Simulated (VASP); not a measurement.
# WS₂: relaxation of the cell, by dispersion

WS₂, R3m (no. 160), 3 atoms in the cell.

| Dispersion | Volume (A^3) | Pressure left (GPa) | Ionic steps | SCF steps in all |
|---|---|---|---|---|
| TS | 52.951 | -0.01 | 17 | 147 |
| TS by libMBD | 52.930 | -0.02 | 17 | 140 |
| TS by libMBD, surface set | 52.930 | -0.02 | 17 | 140 |

## Input of the first row

INCAR:
```
SYSTEM = WS2
ALGO     = Normal         ! electronic algorithm
EDIFF    = 1E-7           ! SCF threshold, eV
EDIFFG   = -0.01          ! ionic threshold
ENCUT    = 600            ! plane-wave cutoff, eV
IBRION   = 2              ! ionic algorithm
ISIF     = 3              ! what is computed and relaxed
ISMEAR   = 0              ! smearing method
IVDW     = 2              ! dispersion correction
LASPH    = .TRUE.         ! aspherical terms in the spheres
LCHARG   = .FALSE.        ! write CHGCAR
LREAL    = .FALSE.        ! projectors in reciprocal space
LWAVE    = .FALSE.        ! write WAVECAR
NELM     = 100            ! most SCF steps
NSW      = 50             ! ionic steps
PREC     = Accurate       ! precision mode
SIGMA    = 0.02           ! smearing width, eV
```

KPOINTS:
```
k-points
0
Gamma
  7 7 7
```

POSCAR:
```
WS2
1.0
    1.5790000000      0.9116360751      6.1633333333
   -1.5790000000      0.9116360751      6.1633333333
    0.0000000000     -1.8232721501      6.1633333333
W S
1 2
Direct
    0.0000000000      0.0000000000      0.0000000000
    0.5810000000      0.5810000000      0.5810000000
    0.7503000000      0.7503000000      0.7503000000
```

Commands:
```
cat potpaw_PBE.64/W_sv/POTCAR potpaw_PBE.64/S/POTCAR > POTCAR
mpirun -np 1 vasp_std > vasp.out
```

Changes of the last row against the first:
```
- IVDW = 2
+ IVDW = 14
+ LIBMBD_METHOD = ts
+ LIBMBD_VDW_PARAMS_KIND = tssurf
```

VASP 6.6.1 took 1091 s on 1 core (Intel Xeon 6975P-C (Granite Rapids)), a shared host.
